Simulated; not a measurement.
Level of theory: DFT PBE, scalar-relativistic, plane waves, PAW. Settings: cutoff 420 eV, Γ-centred meshes spaced at most about 0.3 Å⁻¹, and about 0.25 Å⁻¹ or finer for metals (2π included), Gaussian smearing. No spin polarisation in the final relaxations.

All energies are static (0 K, no zero-point motion).

Two forms of In3GaN4 were relaxed alike.

A.

Space group Cmm2 (No. 35). a = 6.669 Å, b = 9.001 Å, c = 3.381 Å, α = 90.00°, β = 90.00°, γ = 90.00°
| atom | site | symmetry | x | y | z |
| --- | --- | --- | --- | --- | --- |
| In | 2b | mm2 | 0.5000 | 0.0000 | 0.9707 |
| In | 4c | ..2 | 0.2500 | 0.2500 | 0.5179 |
| Ga | 2a | mm2 | 0.0000 | 0.0000 | 0.1326 |
| N | 4e | m.. | 0.5000 | 0.2803 | 0.9930 |
| N | 4d | .m. | 0.7326 | 0.0000 | 0.4374 |

B.

Space group P-4m2 (No. 115). a = 3.471 Å, b = 3.471 Å, c = 9.905 Å, α = 90.00°, β = 90.00°, γ = 90.00°
```tsv
atom	site	symmetry	x	y	z
In	1a	-4m2	0.0000	0.0000	0.0000
In	2f	2mm.	0.5000	0.5000	0.2635
Ga	1d	-4m2	0.0000	0.0000	0.5000
N	2g	2mm.	0.5000	0.0000	0.1318
N	2g	2mm.	0.0000	0.5000	0.3960
```

Task: Which form is favoured at zero pressure, and by what margin per atom?

Result: B is lower, by 266 meV/atom. A has In and Ga ordered on rock salt sites, space group Cmm2 (No. 35), 12.7 Å³/atom and a gap of 0.09 eV on its mesh; B has In and Ga ordered on zinc blende sites, space group P-4m2 (No. 115), 14.9 Å³/atom and no gap. Counting N atoms around Ga and In (those within 1.25 times the shortest such distance or 1.15 times the sum of covalent radii), A has In 6, Ga 4 and B has In 4, Ga 4. The lower one is the more open, so pressure narrows the difference. Both come from invented guesses.

Kohn–Sham gaps at this level usually fall short of measured ones. The zero gap of P-4m2 may come from the functional, which often closes small gaps. Cells relaxed within their symmetry can be saddle points.

The preference for B by 266 meV/atom fits the bonding of the group 13 nitrides, where four directional, sp³-like bonds to each atom outweigh the denser packing of rock salt. Form A itself shows this pull: although it is built on rock salt sites, Ga keeps only four N neighbours while In retains six. The smaller Ga ion is probably too loosely held in an octahedron sized largely by In, and moves off centre along the polar axis to form fewer, shorter bonds. A is therefore a distorted compromise rather than a true rock salt alloy.

The missing gap in B conflicts with the semiconducting character known for In-rich InGaN alloys. Besides the general underestimate, In 4d states placed too high probably push the N 2p valence band edge upwards, so the contrast with A is no evidence that tetrahedral order makes the nitride metallic. The comparison also leaves open whether B would survive against a wurtzite-based ordering, the stacking both binary nitrides adopt, or against separation into InN and GaN.

Timing: of two of the runs behind this (PBE cell relaxation; inputs of 8 atoms), the shorter needed 83 s of wall time and the longer 1.9 min, on one thread of Intel Xeon 6975P-C (Granite Rapids). Launch command: `dft run input.yaml --threads 1 --pin off --max-ram 2560MiB --backend cpu --events-out ev --progress --plain --runs-dir out`. The hosts were shared, and the program was a development build.
